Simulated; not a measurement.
The calculation used an electronic-structure code, DFT PBE, scalar-relativistic, plane waves, PAW. Cutoff 420 eV, Γ-centred meshes of about 0.25 Å⁻¹ or finer for metals and 0.3 Å⁻¹ for insulators (2π included), Gaussian smearing. No spin polarisation.

These are static total energies at zero pressure.

Compare these two cells of B₂N, each relaxed at this level.

1.

```xyz
6
Lattice="1.2385 -7.2245 0.0000 1.2385 7.2245 0.0000 0.0000 0.0000 3.8487" Properties=species:S:1:pos:R:3 pbc="T T T"
B     1.2385   -3.0476    0.0000
B     1.2385    6.3699    0.0000
B     1.2385    3.0476    0.0000
B     1.2385   -6.3699    0.0000
N     1.2385   -1.6192    0.0000
N     1.2385    1.6192    0.0000
```

2.

```xyz
6
Lattice="0.0000 3.2073 7.2075 1.2472 0.0000 7.2075 1.2472 3.2073 0.0000" Properties=species:S:1:pos:R:3 pbc="T T T"
B     1.2472    3.2073    4.1640
B     1.2472    3.2073   13.5596
B     1.2472    3.2073   10.2509
B     1.2472    3.2073    0.8553
N     1.2472    3.2073    5.5922
N     1.2472    3.2073    8.8227
```

Question: Which would you expect to be lower, and how large is the difference?

Answer: They are level within the accuracy (2 meV/atom apart, with cell 1 the lower in these runs). Cell 1 has space group Cmmm (No. 65), 11.5 Å³/atom and no gap on its mesh; cell 2 has space group Fmmm (No. 69), 9.6 Å³/atom and no gap. Counting N atoms around B (those within 1.25 times the shortest such distance or 1.15 times the sum of covalent radii; a slash parts the counts of unlike sites), cell 1 and cell 2 both have B 1/2. Cell 1 and cell 2 both hold B–B chains. Both come from trial cells of a structure search, whose lowest cell (P1, 11.2 Å³/atom) lies 97 meV/atom below the lower of the two.

The k mesh leaves some 4 meV/atom of noise in the energy of each metallic cell. No dispersion correction is applied, so the spacing and binding between layers, chains or molecules are poorly described (Cmmm, Fmmm), and this can change margins and order among such cells. Trial moments fell under 0.15 μB along the way in Cmmm and Fmmm; another start might hold them. With atoms moved at random, cell 1 (by 5 meV/atom) fell into a lower structure and cell 2 came back. Some structure types and database cells were kept out of the candidates from the start, so a known form may be missing.

Wall-clock times, where recorded: PBE single point (4 runs, 6 atoms), 6.3 to 6.8 s each; PBE cell relaxation (3 runs, 6 to 12 atoms), 11 s to 9.8 min each. They ran on one thread of AMD EPYC 9R45 (Zen 5). Launch command: `dft run input.yaml --threads 1 --pin off --max-ram 2560MiB --backend cpu --events-out ev --progress --plain --runs-dir out`. Each time covers all that its run computed. The hosts were shared, and the program was a development build.
